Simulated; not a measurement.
PtRh:

```xyz
2
Lattice="0.0000 2.4349 2.4349 2.4349 0.0000 2.4349 2.4349 2.4349 0.0000" Properties=species:S:1:pos:R:3 pbc="T T T"
Rh    2.4349    2.4349    2.4349
Pt    0.0000    0.0000    0.0000
```

The cell was built by a generator and needn't be a form met in nature.

* Program: an electronic-structure code
* Task: relaxation of cell and atoms
* Functional: PBE
* Potentials or basis: built-in PAW
* Cutoff: 420 eV (not typed: the program's choice for these potentials)
* k mesh: 9 × 9 × 9
* Occupations: fermi-dirac, width 0.05 eV
* Spin: no spin polarisation

At the start: volume 14.44 Å³/atom.

Q: Where does the relaxation end?

A: It ends after 8 steps and the volume is 17.26 Å³/atom (+19.5 %); space group Fm-3m (No. 225, to 0.05 Å).

The path:
```tsv
step	energy change (eV)	largest force (eV/Å)	volume (Å³)
1	0.0000	0.0000	28.87
2	-0.7340	0.0000	33.30
3	-0.7572	0.0000	34.14
4	-0.7591	0.0000	34.47
5	-0.7591	0.0000	34.49
6	-0.7632	0.0000	34.49
7	-0.7632	0.0000	34.51
8	-0.7632	0.0000	34.51
```

Final structure:
```
CELL_PARAMETERS angstrom
0.00000 2.58417 2.58417
2.58417 0.00000 2.58417
2.58417 2.58417 0.00000
ATOMIC_POSITIONS crystal
Rh 0.50000 0.50000 0.50000
Pt 0.00000 0.00000 0.00000
```

Caveat: the volume moved by over 15 %; the plane-wave basis is chosen anew once the cell has moved, so the energies of steps on either side of that aren't comparable.

Run time: the PBE cell relaxation behind this (2 atoms in its input) took 5.8 s of wall time on 2 threads of Arm Neoverse V2, with a peak memory of 0.31 GiB. The command was `dft run input.yaml --threads 2 --pin off --max-ram 5632MiB --backend cpu --events-out ev --progress --plain --runs-dir out`. The host was shared, and the program was a development build.
